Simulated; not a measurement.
# How an unstable CsSn2 structure lowers its energy

Computed with DFT PBE, scalar-relativistic, plane waves, PAW. Settings: cutoff 420 eV, Γ-centred meshes no coarser than 0.19 Å⁻¹ for metals and 0.3 Å⁻¹ for insulators (2π included), Gaussian smearing.

The start was the AlB2 type (P6/mmm, No. 191), relaxed within its symmetry. A cell of 6 atoms (2 times the primitive one) was then disturbed at random, relaxed without symmetry and relaxed once more on a fine mesh. The k mesh leaves about 4 meV/atom of noise in metals.

Before:

```cif
data_structure
_symmetry_space_group_name_H-M 'P6/mmm'
_symmetry_Int_Tables_number 191
_cell_length_a 5.0401
_cell_length_b 5.0401
_cell_length_c 6.2235
_cell_angle_alpha 90.000
_cell_angle_beta 90.000
_cell_angle_gamma 120.000
_cell_volume 136.91
loop_
_atom_site_label
_atom_site_type_symbol
_atom_site_symmetry_multiplicity
_atom_site_Wyckoff_symbol
_atom_site_fract_x
_atom_site_fract_y
_atom_site_fract_z
_atom_site_occupancy
Cs1 Cs 1 a 0.00000 0.00000 0.00000 1
Sn1 Sn 2 d 0.33333 0.66667 0.50000 1
```

After:

```cif
data_structure
_symmetry_space_group_name_H-M 'P-3m1'
_symmetry_Int_Tables_number 164
_cell_length_a 4.7751
_cell_length_b 4.7751
_cell_length_c 6.5790
_cell_angle_alpha 90.000
_cell_angle_beta 90.000
_cell_angle_gamma 120.000
_cell_volume 129.91
loop_
_atom_site_label
_atom_site_type_symbol
_atom_site_symmetry_multiplicity
_atom_site_Wyckoff_symbol
_atom_site_fract_x
_atom_site_fract_y
_atom_site_fract_z
_atom_site_occupancy
Cs1 Cs 1 a 0.00000 0.00000 0.00000 1
Sn1 Sn 2 d 0.33333 0.66667 0.57346 1
```

Q: Is this a distortion of the same structure or a reconstruction, and what lowers the energy?

A: A distortion: the Cs–Sn network is kept, and P6/mmm (No. 191) becomes P-3m1 (No. 164). Each Cs has on average 6 Cs contacts in place of 8, shorter on average (5.34 → 4.78 Å).

Q: What does it gain?

A: 84 meV/atom, with the volume going from 45.64 to 43.30 Å³/atom. Against the elements the energy goes from -0.12 to -0.20 eV/atom.

Cost: 4 runs of about 5 core-minutes in all, on AMD EPYC 9B45 (Zen 5) (shared hosts).